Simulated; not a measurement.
The calculation used DFT PBE, scalar-relativistic, plane waves, PAW. Settings of the last relaxation (12-atom cell): 420 eV, 12×12×4 k points, Gaussian smearing of 0.10 eV, no spin polarisation.

Formation energies are uncorrected and count from the elements' standard states at the same level.

Q: Find a candidate hexagonal metal that holds N and 2 more elements, with a formation energy near −1.59 eV/atom and about 11 Å³ per atom, in a cell of 12 atoms.

A: Hf2TiN3, space group P6_3/mmc (No. 194). Hf is surrounded by 6 N at 2.25–2.26 Å, 6 Hf at 3.10 Å and 3 Ti at 3.18 Å; around Ti lie 6 N at 2.19 Å, 6 Ti at 3.10 Å and 6 Hf at 3.18 Å; N on a site of symmetry 3m has 3 Ti at 2.19 Å and 3 Hf at 2.25 Å; around N on a site of symmetry -3m lie 6 Hf at 2.26 Å.

```cif
data_structure
_symmetry_space_group_name_H-M 'P6_3/mmc'
_symmetry_Int_Tables_number 194
_cell_length_a 3.0954
_cell_length_b 3.0954
_cell_length_c 16.0502
_cell_angle_alpha 90.000
_cell_angle_beta 90.000
_cell_angle_gamma 120.000
_cell_volume 133.18
loop_
_atom_site_label
_atom_site_type_symbol
_atom_site_symmetry_multiplicity
_atom_site_Wyckoff_symbol
_atom_site_fract_x
_atom_site_fract_y
_atom_site_fract_z
_atom_site_occupancy
Hf1 Hf 4 f 0.66667 0.33333 0.08607 1
Ti1 Ti 2 c 0.66667 0.33333 0.75000 1
N1 N 4 e 0.00000 0.00000 0.82924 1
N2 N 2 a 0.00000 0.00000 0.50000 1
```

| Quantity | Value |
| --- | --- |
| Volume per atom | 11.10 Å³ |
| Density | 11.14 g/cm³ |
| Energy over the elements | −1.59 eV/atom |
| Gap on the 12×12×4 mesh of the 12-atom cell | 0 eV (a metal) |

The cell was found from a structure generator's guess, not taken from experiment. The answer needn't be unique; the calculation gave this one.

These runs have no spin–orbit coupling, which can matter for Hf. Symmetry constrained the relaxation, so the result can be a saddle point. Another cell of Hf2TiN3 relaxed alike, in P-3m1, lies 71 meV/atom lower, so this cell isn't the stable form at this level.

Wall time of the runs, where recorded: PBE single point (12 atoms), 29 s; PBE cell relaxation (3 runs, 6 to 12 atoms), 2.3 to 3.8 min each. They ran on one thread of Intel Xeon at 2.7 GHz. Launch command: `dft run input.yaml --threads 1 --pin off --max-ram 2560MiB --backend cpu --events-out ev --progress --plain --runs-dir out`. This isn't a like-for-like benchmark. The hosts were shared, so the times are rough. The program was a development build.
